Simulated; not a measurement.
All cells: G0W0@PBE, full frequency by contour deformation, all-electron datasets in plane waves (scalar-relativistic, Gaussian nuclei); response cutoff 200 eV, empty bands to 200 eV, primitive cells on a 4×4×4 mesh, no spin-orbit coupling. Band edges are those of the mesh. The mesh is coarse, the sums aren't at the basis limit and many cells are compressed or hypothetical, so the values aren't those of the ambient crystals.

Question: Which cell has the G0W0 gap between the Kohn-Sham band edges equal to 5.45 eV?
A. ZrO₂ (Fm-3m), 3 atoms, 10.1 Å³ an atom
B. HfO2 (Fm-3m), 3 atoms, 10.0 Å³ an atom
C. TiO2 (Fm-3m), 3 atoms, 8.4 Å³ an atom
D. GaN (F-43m), 2 atoms, 11.1 Å³ an atom

Answer: B. The others: GaN 3.02 eV, ZrO2 5.13 eV, TiO2 2.48 eV.

Model cells at fixed atoms, which needn't be the relaxed known crystals.
